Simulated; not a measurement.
A plane-wave DFT run (scalar-relativistic PAW potentials unless the input names others): input and command.

```yaml
crystal:
  lattice:
    - [5.3890132744, 0.0, 0.0]
    - [-2.6945066372, 4.667022397, 0.0]
    - [0.0, 0.0, 2.8191472716]
  atoms:
    - { symbol: Ca, position: [0.3333333333, 0.6666666667, 0.5] }
    - { symbol: Ca, position: [0.6666666667, 0.3333333333, 0.5] }
    - { symbol: W, position: [0.0, 0.0, 0.0] }
kpoints:
  mp_grid: { grid: [12, 12, 12] }
hamiltonian:
  xc: rpbe
scf:
  occupations: { method: gaussian, width: 0.1 }
output:
  forces: true
  eigenvalues: true
  stress: true
```

```bash
dft run input.yaml --threads 1 --pin off --max-ram 2560MiB --backend cpu --events-out ev --progress --plain --runs-dir out
```

Abridged log:
```
Basis set: ecut = 420 eV, 1383 PW (Γ), exchange–correlation on 80×80×40 points (8 copies of the dense FFT grid, shifted against one another)
Bands: 21, of which v1, the nominal top of the filled ones, is band 17 counted from 1 (16 counted from 0)
Symmetry: 24 space group operations
k-points: 133 of 1728
SCF iter   1: F=—  HF=-14036.927874 eV  |F-HF|=—  |Δ(HF+E_count)|=         —  Δρ=9.36e-3  dr2=2.14e-1  ethr=1.77e-3  ⟨swp⟩=6.9  Hψ=15460  notcnv=0
SCF iter   2: F=—  HF=-14036.903161 eV  |F-HF|=—  |Δ(HF+E_count)|=   2.47e-2  Δρ=3.64e-3  dr2=9.53e-3  ethr=6.30e-4  ⟨swp⟩=1.9  Hψ=4138  notcnv=0  defer=1
SCF iter   3: F=—  HF=-14036.901710 eV  |F-HF|=—  |Δ(HF+E_count)|=   1.45e-3  Δρ=1.89e-3  dr2=4.40e-3  ethr=2.80e-5  ⟨swp⟩=2.0  Hψ=3343  notcnv=0  defer=1
SCF iter   4: F=—  HF=-14036.901030 eV  |F-HF|=—  |Δ(HF+E_count)|=   6.80e-4  Δρ=4.20e-4  dr2=1.30e-4  ethr=1.29e-5  ⟨swp⟩=2.0  Hψ=3427  notcnv=0  defer=1
SCF iter   5: F=—  HF=-14036.901036 eV  |F-HF|=—  |Δ(HF+E_count)|=   5.48e-6  Δρ=1.07e-4  dr2=1.19e-5  ethr=3.81e-7  ⟨swp⟩=2.0  Hψ=3433  notcnv=0  defer=1
SCF iter   6: F=—  HF=-14036.901015 eV  |F-HF|=—  |Δ(HF+E_count)|=   2.04e-5  Δρ=2.20e-5  dr2=4.57e-7  ethr=3.51e-8  ⟨swp⟩=2.0  Hψ=3996  notcnv=0  defer=1
SCF iter   7: F=-14036.901015 eV  HF=-14036.901015 eV  |F-HF|=6.96e-9  |Δ(HF+E_count)|=   1.61e-7  Δρ=4.66e-6  dr2=2.17e-8  ethr=2.94e-10  ⟨swp⟩=5.4  Hψ=12554  notcnv=0
SCF 1 converged in 7 iterations: F = -14036.901015 eV  dr2 = 2.17e-8
SCF converged after 7 iterations
Free energy (F): -14036.901015 eV
Harris-Foulkes:  -14036.901015 eV  (|F-HF|=6.96e-9)
Internal energy: -14036.880534 eV  (E = F + TS)
E sigma→0 (E₀):  -14036.890775 eV
Entropy (-TS):   -0.020481 eV (-6.827 meV/atom)
Fermi energy:    11.058002 eV
--- Forces (eV/Å), atoms counted from 1 ---
  atom   1  Ca     0.00000000     0.00000000     0.00000000
  atom   2  Ca     0.00000000     0.00000000     0.00000000
  atom   3  W      0.00000000     0.00000000     0.00000000
--- Stress (GPa, compression-positive) ---
        2.149971       0.000000       0.000000
        0.000000       2.149971       0.000000
        0.000000       0.000000       2.355979
  P = ⅓ Tr σ = 2.2186 GPa (22.186 kbar)
```

Apart from outputs, empty bands and the relaxation, which only the reference makes, the input differs from a reference run on usual settings in hamiltonian.xc: "pbe" → "rpbe"; basis.ecutwfc: 420 → not typed. The reference, at the same geometry, ended its own course with pressure 0.01 GPa, largest force 0.000 eV/Å, no gap on the mesh. This run converged in 7 SCF iterations with a total energy on another zero, pressure 2.22 GPa, largest force 0.000 eV/Å, no gap on the mesh.

It took 19 s on 1 thread of Intel(R) Xeon(R) Platinum 8259CL CPU @ 2.50GHz (Skylake/Cascade Lake), with other jobs on the host, peak memory 0.5 GiB.